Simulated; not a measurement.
Settings compared: CdCu2SnS4

The input file (plane waves):

```yaml
crystal:
  lattice:
    - [0.010444, 5.612863, -0.012796]
    - [5.58869, 0.010444, 0.12848]
    - [2.673989, 2.82416, -5.544011]
  atoms:
    - { symbol: S, position: [0.402285, 0.372102, 0.734633] }
    - { symbol: S, position: [0.601888, 0.124914, 0.276223] }
    - { symbol: S, position: [0.856396, 0.877492, 0.737855] }
    - { symbol: S, position: [0.120042, 0.594312, 0.26064] }
    - { symbol: Sn, position: [0.506007, 0.524948, 0.992257] }
    - { symbol: Cd, position: [0.996234, 0.995871, 0.986248] }
    - { symbol: Cu, position: [0.744305, 0.229398, 0.495728] }
    - { symbol: Cu, position: [0.231934, 0.762915, 0.495158] }
kpoints:
  mp_grid: { grid: [4, 4, 3], shift: [0.0, 0.0, 0.0] }
magnetization:
  spin_polarized: true
scf:
  occupations: { method: fermi_dirac }
hamiltonian:
  pseudopotentials: { kind: paw }
  xc: r2scan
  hubbard:
    projectors: all-electron-ortho-atomic
    sites: [{ species: Cu, l: d, u_eff: 4.37 }]
basis:
  ecutwfc: 500
output:
  forces: true
  stress: true
  eigenvalues: true
```

Launch command:

```bash
dft run input.yaml --threads 1 --pin off --max-ram 2560MiB --backend cpu --events-out ev --progress --plain --runs-dir out
```

Origin of the cell: a cell with some sites substituted, so it need not be a known compound.

The smearing width isn't typed, so it takes its default of 0.1 eV.

Output of this run (shortened):

```
SCF iter   1: F=—  HF=-31195.950117 eV  Δρ=1.90e-2  dr2=2.74e0  dr2_τ=1.17e-2  dr2_m=0.00e0  M=0.000 μB ∫|m|=0.000 μB
SCF iter   2: F=—  HF=-31195.630570 eV  Δρ=1.27e-2  dr2=1.19e0  dr2_τ=7.81e-3  dr2_m=0.00e0  M=0.000 μB ∫|m|=0.000 μB
SCF iter   3: F=—  HF=-31193.561010 eV  Δρ=1.19e-2  dr2=1.94e-1  dr2_τ=6.84e-3  dr2_m=1.71e-1  M=1.573 μB ∫|m|=1.591 μB  defer=93
SCF iter   4: F=—  HF=-31195.490235 eV  Δρ=1.45e-2  dr2=2.86e-1  dr2_τ=5.14e-3  dr2_m=1.46e-1  M=0.002 μB ∫|m|=0.227 μB  defer=193
SCF iter   5: F=—  HF=-31195.581802 eV  Δρ=1.10e-2  dr2=2.21e-1  dr2_τ=7.83e-4  dr2_m=3.68e-2  M=0.002 μB ∫|m|=0.128 μB  defer=189
[… 4 lines left out …]
SCF iter  10: F=—  HF=-31195.574769 eV  Δρ=1.92e-4  dr2=1.76e-4  dr2_τ=4.68e-7  dr2_m=0.00e0  M=0.000 μB ∫|m|=0.000 μB  defer=93
SCF iter  11: F=—  HF=-31195.574766 eV  Δρ=5.14e-5  dr2=1.54e-5  dr2_τ=6.76e-8  dr2_m=0.00e0  M=0.000 μB ∫|m|=0.000 μB  defer=93
SCF iter  12: F=—  HF=-31195.574685 eV  Δρ=8.07e-6  dr2=4.00e-7  dr2_τ=2.53e-9  dr2_m=0.00e0  M=0.000 μB ∫|m|=0.000 μB  defer=93
SCF iter  13: F=—  HF=-31195.574686 eV  Δρ=4.53e-6  dr2=1.12e-7  dr2_τ=5.88e-10  dr2_m=0.00e0  M=0.000 μB ∫|m|=0.000 μB
SCF iter  14: F=-31195.574686 eV  HF=-31195.574686 eV  Δρ=1.00e-6  dr2=6.13e-9  dr2_τ=5.29e-11  dr2_m=0.00e0  M=0.000 μB ∫|m|=0.000 μB
SCF 1 converged in 14 iterations: F = -31195.574686 eV  dr2 = 6.13e-9
SCF converged after 14 iterations
Magnetization: 0.0000 μB (48.0000 up, 48.0000 down)
Absolute magnetization: 0.0000 μB (∫|ρ↑−ρ↓|)
Spin contamination: 0.0000 ħ² per cell (⟨S²⟩ above its minimum at these occupations)
Per-site moments (μB) at R_I (Å): [(0.0, 0.949094), (0.0, 0.907946), (0.0, 0.953831), (0.0, 0.955654), (0.0, 0.953831), (0.0, 0.996358), (0.0, 0.907946), (0.0, 0.961254)]
Free energy (F): -31195.574686 eV
Harris-Foulkes:  -31195.574686 eV  (|F-HF|=4.45e-9)
Internal energy: -31195.573706 eV  (E = F + TS)
E sigma→0 (E₀):  -31195.574196 eV
Entropy (-TS):   -0.000979 eV (-0.122 meV/atom)
Fermi energy:    7.674371 eV
--- Per-component energies (eV) ---
  E_band       = -1759.342120
  E_kinetic    = 1719.610686
  E_local      = -17069.067299  (includes V_loc(G=0)·N_el)
  E_nonlocal   = 937.859766
  E_hartree    = 7794.746411
  E_xc         = -1071.301778
  E_vxc        = -968.441244  (∫ρ·V_xc dr)
  E_hubbard    = 0.501080  (on-site DFT+U / exact-exchange correction)
  E_vhub       = -42.190017  (the Hubbard potential's part of the band-sum identity)
  E_paw        = -14091.648211  (= ΣΔE_a)
  E_vpaw       = -1985.168083  (= ΣTr[D̂ρ^β])
  E_aug_tail   = 0.000307  (compensation charges beyond the density's cutoff)
  E_vtau       = 58.555395  (kinetic-family band-sum trace: ∫τ·v_τ [+ j·A + Jᵃ·Aᵃ] dr)
  E_ewald      = -9415.403933
[… 9 lines left out …]
  atom   5  Sn    -2.294705    -0.064448    -0.621222
  atom   6  Cd     0.675066     0.631733    -0.714635
  atom   7  Cu     0.395103     0.315790    -0.059164
  atom   8  Cu    -0.192197     0.246534     0.109069
  max |Σ_I F_I| component: 9.35e-6 eV/Å
--- Stress (GPa, compression-positive) ---
       -0.129770       0.893633      -2.469876
        0.893633       0.557008       1.520569
       -2.469875       1.520569      -0.137044
  P = ⅓ Tr σ = 0.0967 GPa (0.967 kbar)
Occupation matrices written to <dir>
```

The same input was run again with these changes:

1. `crystal.symmetry` default → { detect: false }; `kpoints.mp_grid.grid` [4, 4, 3] → [5, 5, 4]
2. `hamiltonian.hubbard` { projectors: all-electron-ortho-atomic, sites: [{ species: Cu, l: d, u_eff: 4.37 }] } → { sites: [{ species: Cu, l: d, u_eff: 8.0 }], double_counting: amf }; `scf.occupations.width` default → 0.025
3. `scf.algorithm` default → direct_min
4. `crystal.atoms[0].symbol` S → Xx; `scf.max_iter` default → 80

```csv
run,end,SCF iterations,P (GPa),max force component (eV/Å),moment (μB),ΔE(σ→0) (meV/atom)
base,converged,14,0.10,2.295,0.00,0
1,converged,14,0.10,2.295,0.00,-0.51
2,converged,15,-0.34,2.275,0.00,–
3,cut by time,5,–,–,–,–
4,input refused,0,–,–,–,–
```

Energies are compared only where functional, datasets, charge and starting cell are the same.

Caveats of the base run: spin is on but no moment was typed.

Time of the base run: 120 s on 1 thread of Arm Neoverse V1 (shared host), peak memory 1.3 GiB, from the program's own first density.
